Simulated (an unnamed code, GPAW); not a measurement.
# Ballistic transport through ethane-1,2-dithiol between two Ir chains, from relaxation to T(E)

Wanted: T(E) of ethane-1,2-dithiol between two Ir chains at a relaxed geometry in two programs, beside the unrelaxed structure.

Main program and level: GPAW 26.7.0 and the unnamed code; unnamed-code plane waves; relaxation of the junction with the lead ends held; PAW set soft_1, in the first sound run; inputs show where later runs differ.

Report form: the programs' logs are mostly left out.

### Step 1. Starting point

The cell holds 24 atoms: 16 Ir, 2 S, 4 H and 2 C. Its edges and angles: a = 9.333 Å, b = 9.000 Å, c = 41.707 Å, α = 90.0°, β = 90.0°, γ = 90.0°. Regions: left lead, 8 atoms (8 Ir); channel, 8 atoms (2 S, 4 H and 2 C); right lead, 8 atoms (8 Ir). Vacuum lies along a and b. The structure is stacked along c, and the current runs across the ab planes.

### Step 2. Relaxation

Transmission follows bond lengths closely, so the atoms between the held lead ends are relaxed first, from a slightly shaken start that lets symmetry break.

input.yaml reads:

```yaml
crystal:
  lattice:
    - [9.3330271428, 0.0, 0.0]
    - [0.0, 9.0, 0.0]
    - [0.0, 0.0, 41.7073722623]
  atoms:
    - { symbol: Ir, position: [0.5, 0.5, 0.0275730629] }
    - { symbol: Ir, position: [0.5, 0.5, 0.0827191888] }
    - { symbol: Ir, position: [0.5, 0.5, 0.1378653146] }
    - { symbol: Ir, position: [0.5, 0.5, 0.1930114405] }
    - { symbol: Ir, position: [0.5, 0.5, 0.2481575664] }
    - { symbol: Ir, position: [0.5, 0.5, 0.3033036922] }
    - { symbol: Ir, position: [0.5043418303, 0.5011436353, 0.3576132824] }
    - { symbol: Ir, position: [0.499398633, 0.4988684513, 0.413432177] }
    - { symbol: S, position: [0.3763966412, 0.4041455785, 0.4604615004] }
    - { symbol: H, position: [0.6481483501, 0.5128594489, 0.4863456339] }
    - { symbol: H, position: [0.4102270892, 0.6315686734, 0.4906545741] }
    - { symbol: C, position: [0.4240845087, 0.5129044996, 0.4951036236] }
    - { symbol: C, position: [0.5744187816, 0.4853603412, 0.5039617927] }
    - { symbol: H, position: [0.5934489011, 0.3602252522, 0.5114066164] }
    - { symbol: H, position: [0.3491006279, 0.4910328564, 0.5137813143] }
    - { symbol: S, position: [0.6187893844, 0.5870250225, 0.5400592431] }
    - { symbol: Ir, position: [0.5063125488, 0.5019060802, 0.5873476832] }
    - { symbol: Ir, position: [0.4971785722, 0.4982279424, 0.6413106947] }
    - { symbol: Ir, position: [0.5, 0.5, 0.6966963078] }
    - { symbol: Ir, position: [0.5, 0.5, 0.7518424336] }
    - { symbol: Ir, position: [0.5, 0.5, 0.8069885595] }
    - { symbol: Ir, position: [0.5, 0.5, 0.8621346854] }
    - { symbol: Ir, position: [0.5, 0.5, 0.9172808112] }
    - { symbol: Ir, position: [0.5, 0.5, 0.9724269371] }
kpoints:
  mp_grid: { grid: [1, 1, 2] }
hamiltonian:
  xc: pbe
  pseudopotentials: { kind: paw, paw: { folder: soft_1 } }
scf:
  occupations: { method: fermi_dirac, width: 0.1 }
relax:
  f_tol: 0.03
  max_steps: 80
  constraints: [{ sites: [0, 1, 2, 3, 4, 5, 18, 19, 20, 21, 22, 23] }]
```

The run is started by

```console
$ dft run input.yaml --threads 4 --pin off --max-ram 8192MiB --backend cpu --events-out ev --progress --plain --runs-dir out
```

It took 5.4 min on 4 threads of AMD EPYC 9R14 (Zen 4), shared host; peak memory 5.5 GiB.

Step by step (22 of 25):

```
step  energy less that of the first step (eV)  largest force component (eV/Å)
   1                                   0.0000                          3.4816
   2                                  -0.7834                          1.6393
   3                                  -1.2838                          0.7888
   4                                  -1.7267                          0.5700
   6                                  -2.2864                          0.3643
   7                                  -2.5171                          0.1820
   8                                  -2.6625                          0.1497
   9                                  -2.7617                          0.1339
  10                                  -2.8306                          0.0906
  11                                  -2.8520                          0.3978
  12                                  -2.8724                          0.2071
  14                                  -2.8893                          0.0819
  15                                  -2.8989                          0.0577
  16                                  -2.9018                          0.1153
  17                                  -2.9022                          0.1757
  18                                  -2.9050                          0.0898
  19                                  -2.9075                          0.0127
  20                                  -2.9075                          0.0128
  22                                  -2.9087                          0.0366
  23                                  -2.9092                          0.0247
  24                                  -2.9096                          0.0210
  25                                  -2.9097                          0.0177
```

Relaxation step 14 was tried and not accepted.

The atoms that moved most (Å):

```
atom      dx      dy      dz  length
  S9   1.549   0.016  -0.444   1.611
 H15   0.232   0.654  -1.391   1.555
 H10  -0.172  -0.679   1.388   1.554
 S16  -1.462   0.079   0.426   1.525
 H11   1.314   0.072  -0.410   1.378
 H14  -1.315   0.016   0.329   1.355
Ir18  -0.445   1.096   0.324   1.227
 Ir7   0.473  -1.071  -0.279   1.204
```

This step gave:

```yaml
free_energy: -193301.0869 eV
smearing_term_ts: 1.561 eV
symmetry_operations: 1
```

The relaxation lowered the energy of the cell by 2.91 eV.

### Step 3. Plane waves, PBE

Plane waves give the reference curve, free of the bias of atom-centred orbitals.

This step: unnamed-code plane waves; Landauer transmission by layers, zero bias; PAW set soft_1 (unnamed code).

input.yaml reads:

```yaml
crystal:
  lattice:
    - [9.3330271428, 0.0, 0.0]
    - [0.0, 9.0, 0.0]
    - [0.0, 0.0, 41.7073722623]
  atoms:
    - { symbol: Ir, position: [0.5, 0.5, 0.0275730629] }
    - { symbol: Ir, position: [0.5, 0.5, 0.0827191888] }
    - { symbol: Ir, position: [0.5, 0.5, 0.1378653146] }
    - { symbol: Ir, position: [0.5, 0.5, 0.1930114405] }
    - { symbol: Ir, position: [0.5, 0.5, 0.2481575664] }
    - { symbol: Ir, position: [0.5, 0.5, 0.3033036922] }
    - { symbol: Ir, position: [0.5550366044, 0.3821367065, 0.3509272974] }
    - { symbol: Ir, position: [0.5085583689, 0.4796496725, 0.4004347975] }
    - { symbol: S, position: [0.5423740408, 0.4059001969, 0.449818067] }
    - { symbol: H, position: [0.6296744707, 0.4374565845, 0.5196210682] }
    - { symbol: H, position: [0.5509706711, 0.6395671245, 0.4808177298] }
    - { symbol: C, position: [0.4877843908, 0.5377577988, 0.4837941128] }
    - { symbol: C, position: [0.5159195206, 0.4636740164, 0.5162886248] }
    - { symbol: H, position: [0.4525692571, 0.3619981397, 0.5192927794] }
    - { symbol: H, position: [0.3740063568, 0.5637537349, 0.4804293387] }
    - { symbol: S, position: [0.4621065194, 0.5957971772, 0.5502813031] }
    - { symbol: Ir, position: [0.4934279926, 0.5204913273, 0.5996398479] }
    - { symbol: Ir, position: [0.449487119, 0.620053494, 0.6490750125] }
    - { symbol: Ir, position: [0.5, 0.5, 0.6966963078] }
    - { symbol: Ir, position: [0.5, 0.5, 0.7518424336] }
    - { symbol: Ir, position: [0.5, 0.5, 0.8069885595] }
    - { symbol: Ir, position: [0.5, 0.5, 0.8621346854] }
    - { symbol: Ir, position: [0.5, 0.5, 0.9172808112] }
    - { symbol: Ir, position: [0.5, 0.5, 0.9724269371] }
kpoints:
  mp_grid: { grid: [1, 1, 2] }
hamiltonian:
  xc: pbe
  pseudopotentials: { kind: paw, paw: { folder: soft_1 } }
scf:
  occupations: { method: fermi_dirac, width: 0.1 }
output:
  transmission:
    leads: [[0, 1]]
    e_range: [-2, 2]
    de: 0.025
    kmesh: [1, 1]
    reduced_basis: true
  write_potential: true
  write_density: true
  volumetric_format: npy
```

Wall time 1.9 min (4 threads); peak memory 5.7 GiB.

This step gave:

| Quantity | Value |
| --- | --- |
| free energy | -193301.0868 eV |
| lead level | 0 eV from the Fermi level |
| transmission at the Fermi level (one spin) | 0.2741 |
| open channels of the lead at the Fermi level (one spin) | 6 |
| step of the potential along the lead | 13.5 meV |
| offset of the lead | 0 Å |
| filling of the lead less its bulk value, in size | 7.2 meV |
| conductance | 0.2625 G₀ |

One spin. The transmission, zone mean by energy, zero at the Fermi level:

energy (eV), transmission, zone mean and a bar:
```
   -2.000      0.934 ##############################
   -1.900      0.196 #####
   -1.800      0.136 ###
   -1.700      0.122 ###
   -1.600      0.256 #######
   -1.550      0.286 ########
   -1.500      0.214 ######
   -1.400      0.077 #
   -1.300      0.051 
   -1.200      0.046 
   -1.100      0.056 
   -1.000      0.073 #
   -0.900      0.259 #######
   -0.800      0.568 ##################
   -0.700      0.701 ######################
   -0.600      0.612 ###################
   -0.500      0.459 ##############
   -0.400      0.338 ##########
   -0.300      0.263 #######
   -0.200      0.231 ######
   -0.100      0.248 #######
    0.000      0.274 ########
    0.100      0.273 ########
    0.200      0.311 #########
    0.300      0.341 ##########
    0.400      0.484 ###############
    0.475      0.620 ###################
    0.500      0.590 ##################
    0.600      0.319 #########
    0.700      0.249 #######
    0.800      0.233 ######
    0.900      0.207 #####
    1.000      0.128 ###
    1.100      0.106 ##
    1.200      0.097 ##
    1.300      0.095 ##
    1.400      0.097 ##
    1.500      0.102 ##
    1.600      0.110 ##
    1.700      0.119 ##
    1.800      0.126 ###
    1.900      0.128 ###
    2.000      0.120 ###
```

One spin. Table of open channels, zone mean by energy, zero at the Fermi level:

```
energy (eV)  open channels, zone mean
     -2.000                         3
     -1.800                         4
     -1.600                         4
     -1.400                         6
     -1.200                         6
     -1.000                         6
     -0.800                         6
     -0.600                         6
     -0.400                         6
     -0.200                         6
      0.000                         6
      0.200                         4
      0.400                         4
      0.600                         4
      0.800                         4
      1.000                         3
      1.200                         3
      1.400                         3
      1.600                         3
      1.800                         3
      2.000                         3
```

Crystal 0, spin -, k parallel (0, 0); distinct values, listed up to 1.5 1/Å. Table of Im kz of the slowest decaying states by energy, zero at the Fermi level:

```
energy (eV)  decay 1 (Å⁻¹)  decay 2 (Å⁻¹)  decay 3 (Å⁻¹)  decay 4 (Å⁻¹)
    -2.0000         0.0318          0.550          0.550           1.33
    -1.7500          0.416          0.416           1.30           1.31
    -1.5000          0.187          0.188           1.28           1.28
    -1.2500           1.25           1.26           1.32           1.43
    -1.0000           1.22           1.23           1.29           1.40
    -0.7500           1.20           1.20           1.26           1.38
    -0.5000           1.17           1.18           1.24           1.35
    -0.2500           1.14           1.15           1.21           1.33
     0.0000           1.11           1.12           1.18           1.30
     0.2500          0.282          0.282           1.08           1.09
     0.5000          0.413          0.413           1.06           1.06
     0.7500          0.500          0.500           1.02           1.03
     1.0000         0.0999          0.567          0.567          0.993
     1.2500          0.217          0.620          0.620          0.961
     1.5000          0.284          0.665          0.929          0.937
     1.7500          0.333          0.702          0.895          0.903
     2.0000          0.372          0.735          0.735          0.861
```

Crystal 0, spin -, k parallel (0, 0). Table of Re kz of states that move upwards by energy, zero at the Fermi level:

```
energy (eV)  channel 1 (Å⁻¹)  channel 2 (Å⁻¹)  channel 3 (Å⁻¹)  channel 4 (Å⁻¹)  channel 5 (Å⁻¹)  channel 6 (Å⁻¹)
    -2.0000           -0.681           -0.680            0.707                -                -                -
    -1.7500           -0.641           -0.640            0.291            0.728                -                -
    -1.5000           -0.601           -0.600            0.415            0.749                -                -
    -1.2500           -0.563           -0.562            0.338            0.338            0.511            0.772
    -1.0000           -0.526           -0.525            0.527            0.527            0.592            0.795
    -0.7500           -0.489           -0.488            0.662            0.681            0.681            0.822
    -0.5000           -0.452           -0.451            0.721            0.827            0.827            0.855
    -0.2500           -0.416           -0.415            0.769            0.898            0.984            0.984
     0.0000           -0.380           -0.379            0.806            0.952             1.21             1.21
     0.2500           -0.344           -0.343            0.835             1.02                -                -
     0.5000           -0.308           -0.307            0.859             1.09                -                -
     0.7500           -0.271           -0.270            0.881             1.19                -                -
     1.0000           -0.233           -0.233            0.902                -                -                -
     1.2500           -0.194           -0.193            0.922                -                -                -
     1.5000           -0.153           -0.152            0.941                -                -                -
     1.7500           -0.108           -0.107            0.960                -                -                -
     2.0000          -0.0500          -0.0481            0.979                -                -                -
```

The electrostatic potential energy of an electron (with the applied field's), less the Fermi level, planar mean oscillates, so the rows of the table below give means over windows of 2.17 Å about each position, cut where the curve ends. Its first 14 maxima inside the range that stand out by 2 % of the span (Å: eV): 2.3: 5.27, 4.6: 5.26, 7.0: 5.24, 9.1: 5.20, 11.4: 5.11, 13.6: 4.55, 15.6: 4.65, 17.8: 4.73, 19.6: 4.13, 20.9: 4.31, 22.2: 4.13, 23.9: 4.73, 26.1: 4.64, 28.1: 4.55. Its first 14 minima: 1.2: 3.45, 3.5: 3.44, 5.8: 3.44, 8.1: 3.41, 10.4: 3.36, 12.7: 3.18, 14.6: 3.06, 16.7: 3.12, 18.8: 3.70, 20.1: 3.31, 21.6: 3.31, 22.9: 3.70, 25.1: 3.12, 27.1: 3.06.

Electrostatic potential energy of an electron (with the applied field's), less the Fermi level, planar mean against z; means over each step:

```
z (Å)  electrostatic potential energy of an electron (with the applied field's), less the Fermi level, planar mean (eV)
 1.08                                                                                                              4.30
 3.25                                                                                                              4.30
 5.42                                                                                                              4.31
 7.59                                                                                                              4.30
 9.77                                                                                                              4.27
11.93                                                                                                              4.17
14.11                                                                                                              3.76
16.27                                                                                                              3.84
18.45                                                                                                              4.14
20.62                                                                                                              3.77
22.79                                                                                                              3.97
24.95                                                                                                              3.87
27.12                                                                                                              3.83
29.30                                                                                                              4.04
31.46                                                                                                              4.20
33.63                                                                                                              4.25
35.80                                                                                                              4.29
37.98                                                                                                              4.30
40.15                                                                                                              4.33
```

The valence density, planar mean oscillates, so the rows of the table below give means over windows of 1 Å about each position, cut where the curve ends. Its first 14 maxima inside the range that stand out by 2 % of the span (Å: e/Å³): 1.2: 0.174, 3.5: 0.174, 5.8: 0.173, 8.1: 0.173, 10.3: 0.173, 12.6: 0.173, 14.6: 0.174, 16.7: 0.176, 20.1: 0.0672, 21.7: 0.0672, 25.1: 0.177, 27.1: 0.174, 29.1: 0.173, 31.4: 0.173. Its first 14 minima: 2.3: 0.0267, 4.6: 0.0268, 7.0: 0.0270, 9.3: 0.0271, 11.4: 0.0274, 13.6: 0.0379, 15.6: 0.0344, 17.8: 0.0288, 20.9: 0.0360, 23.9: 0.0288, 26.1: 0.0345, 28.1: 0.0379, 30.3: 0.0274, 32.4: 0.0271.

Valence density, planar mean against z; means over each step:

```
z (Å)  valence density, planar mean (e/Å³)
    0                               0.0379
    1                                0.137
    2                               0.0527
    3                                0.104
    4                               0.0899
    5                               0.0630
    6                                0.129
    7                               0.0392
    8                                0.141
    9                               0.0446
   10                                0.117
   11                               0.0761
   12                               0.0764
   13                                0.120
   14                               0.0834
   15                                0.118
   16                               0.0736
   17                                0.125
   18                               0.0355
   19                               0.0454
   20                               0.0577
   21                               0.0448
   22                               0.0548
   23                               0.0442
   24                               0.0416
   25                                0.144
   26                               0.0525
   27                                0.143
   28                               0.0596
   29                                0.142
   30                               0.0454
   31                                0.116
   32                               0.0771
   33                               0.0751
   34                                0.118
   35                               0.0438
   36                                0.142
   37                               0.0391
   38                                0.128
   39                               0.0640
   40                               0.0889
   41                                0.105
```

The largest of the program's own error estimates on the conductance is 5.6 %. T at the Fermi level is 0.274 of 6 open channels a spin, without spin-orbit coupling, which is large for these atoms.

(Part 1 of 3 ends here.)

[Logs are printed without paths, hosts, clocks, repeated set-up lines and the standing remarks that a program may print on its own settings, such as how far it seeks lower states.]

[Hosts, paths, dates, database ids (printed as entryN), source tags and the programs' standing remarks are cut or masked in the printed files.]
